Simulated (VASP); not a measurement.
# MoP: equation of state with PBE

Crystal: MoP.

```
Mo P
1.0
     3.51880    0.00000    0.00000
     0.00000    3.51880    0.00000
     0.00000    0.00000    2.54139
Mo P
1 1
Cartesian
  1.7594 1.7594 1.2707
  0.0000 0.0000 1.2707
```

The cell was built by a generator and needn't be a form met in nature.

```yaml
Program: VASP 6.6.1
Task: equation of state
Functional: PBE
Potentials_or_basis: VASP PAW PBE potentials, release 64 (Mo_sv, P)
Cutoff: 520 eV
k_mesh: 8 × 8 × 10
Occupations: fermi-dirac, width 0.05 eV
Spin: no spin polarisation
```

The equilibrium volume is 15.74 Å³/atom. The bulk modulus at fixed shape and positions is 172 GPa and the pressure derivative of the bulk modulus is 4.4.

Energy against volume, from the lowest point:
```csv
volume (Å³/atom),energy (meV/atom)
14.790,34.14
15.104,14.65
15.419,3.56
15.734,0.00
16.048,3.19
16.363,12.43
16.678,27.10
```

All runs of the series together: 110 s on 1 thread of Intel(R) Xeon(R) 6975P-C (Granite Rapids), with other jobs on the host.

Caveat: the cell was scaled at fixed shape and fractional positions, which overstates the stiffness of a crystal with free parameters, most of all of layers and chains.
